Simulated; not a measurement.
O started on a Si site in diamond Si, 128 atoms, charge +1

All numbers come from an electronic-structure code (PAW, plane waves, no spin–orbit coupling) at the single k point (¼, ¼, ¼) without its symmetry partners. The atoms were relaxed with PBEsol in a fixed cell; other functionals are single points on those atoms unless said otherwise. The valence top and gap of the host come from its small cell on a dense mesh, with the band extrema sought between the mesh points, lined up by the mean potential, PBEsol gap 0.46 eV, r²SCAN gap 0.76 eV. The charge correction uses an assumed dielectric constant of 11.7.

Cell: a = 15.366 Å, b = 15.366 Å, c = 15.366 Å, α = 60.00°, β = 60.00°, γ = 60.00°.

Nearest atoms after relaxation, from the placed atom (for vacancies from the middle of the vacant sites): Si at 1.70 Å, Si at 1.70 Å, Si at 3.02 Å, Si at 3.02 Å, Si at 3.25 Å, Si at 3.25 Å, Si at 3.25 Å, Si at 3.25 Å.

Chemical potentials μ are those of reference phases of the elements at zero temperature by the same functional (the usual solids, diamond for C, grey Sn, and the molecules H2, N2, O2, F2, Cl2, Br2 and S8).

| functional | E(defect) − E(host) − Σ nμ + q·E_VBM (eV) | monopole (eV) | alignment (eV) | formation energy at E_F = VBM (eV) | moment (μB) | wall time, shared host |
| --- | --- | --- | --- | --- | --- | --- |
| PBEsol | -1.08 | 0.13 | -0.08 | -1.03 | 0.0 | 58 s on NVIDIA GB300 (relaxation) |
| r²SCAN | -0.88 | 0.13 | -0.08 | -0.83 | 0.5 | 31 s on NVIDIA GB300 |

r²SCAN one-electron levels near the gap (the ten most localised at most), from the host's valence top, not corrected for the charge's images:

| level (eV) | spin | filling | atoms sharing it | element of the atom with most weight |
| --- | --- | --- | --- | --- |
| -0.11 | up | 1.00 | 116.8 | spread |
| -0.11 | down | 1.00 | 116.9 | spread |
| -0.06 | up | 0.77 | 125.3 | spread |
| -0.03 | down | 0.23 | 125.3 | spread |
| 0.75 | up | 0.00 | 11.2 | Si |
| 0.76 | down | 0.00 | 11.4 | Si |
| 1.04 | up | 0.00 | 122.5 | spread |
| 1.04 | down | 0.00 | 122.5 | spread |
| 1.05 | down | 0.00 | 119.8 | spread |
| 1.05 | up | 0.00 | 120.3 | spread |

The charge may sit partly in a band of the host, at the cell's one k point and not at the band edge; then the formation energy is too high and the charge correction doesn't apply as it stands.

One k point and a cell of this size can leave errors of several tenths of an eV in such numbers.
